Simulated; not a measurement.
# Relaxing Sn₂As₃

The calculation used an electronic-structure code, DFT PBE, scalar-relativistic, plane waves, PAW. Cutoff 420 eV, Γ-centred k mesh, Gaussian smearing, no spin polarisation in the final step.

The start puts Sn₂As₃ on the sites of a reported Mg3P2 cell (Pn-3m, No. 224), with Sn in place of P, As in place of Mg, at a guessed volume.

```
CELL_PARAMETERS angstrom
6.39237 0.00000 0.00000
0.00000 6.39237 0.00000
0.00000 0.00000 6.39237
ATOMIC_POSITIONS crystal
Sn 0.25000 0.25000 0.25000
Sn 0.25000 0.75000 0.75000
Sn 0.75000 0.75000 0.25000
Sn 0.75000 0.25000 0.75000
As 0.00000 0.50000 0.50000
As 0.00000 0.50000 0.00000
As 0.50000 0.00000 0.50000
As 0.00000 0.00000 0.50000
As 0.50000 0.00000 0.00000
As 0.50000 0.50000 0.00000
```

Steps on the 4×4×4 mesh (10 atoms). 4 of 4 steps are shown, and the free energy counts from the last. Trial steps that were taken back and renewals of the plane-wave basis can be among the rows.

```tsv
step	ΔF (meV/atom)	V (Å³/atom)	P (GPa)
1	58.1	26.12	6.84
2	5.6	30.13	-1.55
3	0.6	29.30	-0.28
4	0.0	29.30	-0.28
```

A final relaxation ran on a 6×6×6 mesh. The relaxed crystal, Pn-3m (No. 224):

```cif
data_structure
_symmetry_space_group_name_H-M 'Pn-3m:1'
_symmetry_Int_Tables_number 224
_cell_length_a 6.6228
_cell_length_b 6.6228
_cell_length_c 6.6228
_cell_angle_alpha 90.000
_cell_angle_beta 90.000
_cell_angle_gamma 90.000
_cell_volume 290.48
loop_
_atom_site_label
_atom_site_type_symbol
_atom_site_symmetry_multiplicity
_atom_site_Wyckoff_symbol
_atom_site_fract_x
_atom_site_fract_y
_atom_site_fract_z
_atom_site_occupancy
Sn1 Sn 4 b 0.25000 0.25000 0.25000 1
As1 As 6 d 0.00000 0.50000 0.50000 1
```

For Sn₂As₃, the volume per atom is 29.05 Å³. The density is 5.28 g/cm³. The energy over the elements is 0.31 eV/atom and the gap on the 6×6×6 mesh is 0 eV (a metal).

Energies over the elements count from the elements' standard structures at the same level, with no empirical corrections.

The final run used a 6×6×6 mesh on its 10-atom cell and 0.10 eV smearing. For metals, differences of a few meV/atom aren't resolved.

Symmetry constrained the relaxation, so the result can be a saddle point.

Cost: 3 runs of about 3.5 core-minutes in all, on Arm Neoverse V1 (shared hosts).